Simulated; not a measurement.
## Settings compared: LuCd

The input file (plane waves):

```yaml
crystal:
  lattice:
    - [7.332672, 0.0, 0.0]
    - [1.220963, -4.052118, 0.0]
    - [0.0, 0.0, 15.778584]
  atoms:
    - { symbol: Lu, position: [0.342488, 0.218152, 0.090283] }
    - { symbol: Lu, position: [0.818408, 0.481915, 0.19524] }
    - { symbol: Cd, position: [0.598663, 0.579765, 0.022375] }
    - { symbol: Cd, position: [0.077624, 0.809113, 0.139275] }
kpoints:
  mp_grid: { grid: [3, 5, 1], shift: [0.0, 0.0, 0.0] }
magnetization:
  spin_polarized: false
scf:
  occupations: { method: fermi_dirac }
hamiltonian:
  pseudopotentials: { kind: paw }
  xc: r2scan
basis:
  ecutwfc: 500
output:
  forces: true
  stress: true
  eigenvalues: true
```

The command:

```bash
dft run input.yaml --threads 1 --pin off --max-ram 2560MiB --backend cpu --events-out ev --progress --plain --runs-dir out
```

Origin of the cell: a slab in vacuum, so it need not be a known compound.

The smearing width isn't typed, so it takes its default of 0.1 eV.

Output of this run (shortened):

```
SCF iter   1: F=—  HF=-46019.381363 eV  Δρ=4.38e-3  dr2=1.20e-1  dr2_τ=2.13e-2
SCF iter   2: F=—  HF=-46019.629414 eV  Δρ=7.71e-3  dr2=2.33e-1  dr2_τ=2.41e-2
SCF iter   3: F=—  HF=-46019.360733 eV  Δρ=1.26e-3  dr2=9.17e-3  dr2_τ=4.27e-4
SCF iter   4: F=—  HF=-46019.359542 eV  Δρ=7.75e-4  dr2=4.72e-3  dr2_τ=1.27e-4
SCF iter   5: F=—  HF=-46019.359385 eV  Δρ=4.97e-4  dr2=1.00e-3  dr2_τ=4.86e-5
SCF iter   6: F=—  HF=-46019.359339 eV  Δρ=1.61e-4  dr2=1.91e-4  dr2_τ=8.59e-6
SCF iter   7: F=—  HF=-46019.359323 eV  Δρ=8.76e-5  dr2=4.93e-5  dr2_τ=2.82e-6
SCF iter   8: F=—  HF=-46019.359392 eV  Δρ=3.60e-5  dr2=8.47e-6  dr2_τ=3.70e-7
SCF iter   9: F=—  HF=-46019.359397 eV  Δρ=1.40e-5  dr2=1.70e-6  dr2_τ=4.85e-8
SCF iter  10: F=—  HF=-46019.359398 eV  Δρ=5.00e-6  dr2=1.19e-7  dr2_τ=5.96e-9
SCF iter  11: F=-46019.359398 eV  HF=-46019.359398 eV  Δρ=2.44e-6  dr2=3.07e-8  dr2_τ=1.77e-9
SCF 1 converged in 11 iterations: F = -46019.359398 eV  dr2 = 3.07e-8
SCF converged after 11 iterations
Free energy (F): -46019.359398 eV
Harris-Foulkes:  -46019.359398 eV  (|F-HF|=3.22e-9)
Internal energy: -46019.171207 eV  (E = F + TS)
E sigma→0 (E₀):  -46019.265303 eV
Entropy (-TS):   -0.188191 eV (-47.048 meV/atom)
Fermi energy:    0.452470 eV
--- Per-component energies (eV) ---
  E_band       = -2154.671540
  E_kinetic    = 1835.918297
  E_local      = -61057.694166  (includes V_loc(G=0)·N_el)
  E_nonlocal   = 1205.945895
  E_hartree    = 28624.459387
  E_xc         = -758.406875
  E_vxc        = -1069.055312  (∫ρ·V_xc dr)
  E_paw        = -22973.644098  (= ΣΔE_a)
  E_vpaw       = -387.257694  (= ΣTr[D̂ρ^β])
  E_aug_tail   = 0.000037  (compensation charges beyond the density's cutoff)
  E_vtau       = 68.553429  (kinetic-family band-sum trace: ∫τ·v_τ [+ j·A + Jᵃ·Aᵃ] dr)
  E_ewald      = 7104.024810
  E_core_change = 0.225505  (= ΣΔE_core)
  E_smearing   = -0.188191  (= −TS)
  Σ components = -46019.359398   (vs F -46019.359398, Δ=0.00e0)
--- Forces (eV/Å), atoms counted from 1 ---
  atom   1  Lu     0.186334     0.705642     0.294540
  atom   2  Lu    -0.750595     0.374493    -0.258454
  atom   3  Cd     0.566630     0.049165    -0.060411
  atom   4  Cd    -0.002282    -1.129350     0.024299
  max |Σ_I F_I| component: 8.65e-5 eV/Å
--- Stress (GPa, compression-positive) ---
       -0.494946      -0.083351      -0.632895
       -0.083351      -0.526822      -0.104382
       -0.632896      -0.104382      -0.119819
  P = ⅓ Tr σ = -0.3805 GPa (-3.805 kbar)
```

The same input was run again with these changes:

1. `kpoints.mp_grid.grid` [3, 5, 1] → [1, 2, 1]; `scf.initial_density.chi_scale` default → 0.3
2. `hamiltonian.pseudopotentials` { kind: paw } → { kind: nc }; `scf.eigensolver.kind` default → davidson
3. `basis.ecutrho_ratio` default → 6; `basis.xc_grid` default → 3
4. `hamiltonian.xc` r2scan → revpbe; `scf.convergence.dr2_threshold` default → 1.0e-08

| run | end | SCF iterations | P (GPa) | max force component (eV/Å) | moment (μB) | ΔE(σ→0) (meV/atom) |
| --- | --- | --- | --- | --- | --- | --- |
| base | converged | 11 | -0.38 | 1.129 | – | 0 |
| 1 | converged | 14 | -0.51 | 1.021 | – | -120.96 |
| 2 | converged | 23 | -2.35 | 1.078 | – | – |
| 3 | converged | 11 | -0.38 | 1.129 | – | 0.00 |
| 4 | converged | 12 | 0.20 | 1.188 | – | – |

Energies are compared only where functional, datasets, charge and starting cell are the same.

Not properties of the system: run 1 (too coarse or loose: `kpoints.mp_grid.grid` = [1, 2, 1]).

Caveats of the base run: no dipole correction across the slab; no spin-orbit coupling, though heavy elements are present; stress and pressure are means over slab and vacuum; the k mesh is coarse if the cell is a metal.

Run 2: the cutoff lies below the datasets' advice.
Run 4: forces of this functional can be a tenth off on datasets made under PBE.

Time of the base run: 140 s of wall time on 1 CPU thread(s) of a shared host, from the program's own first density.
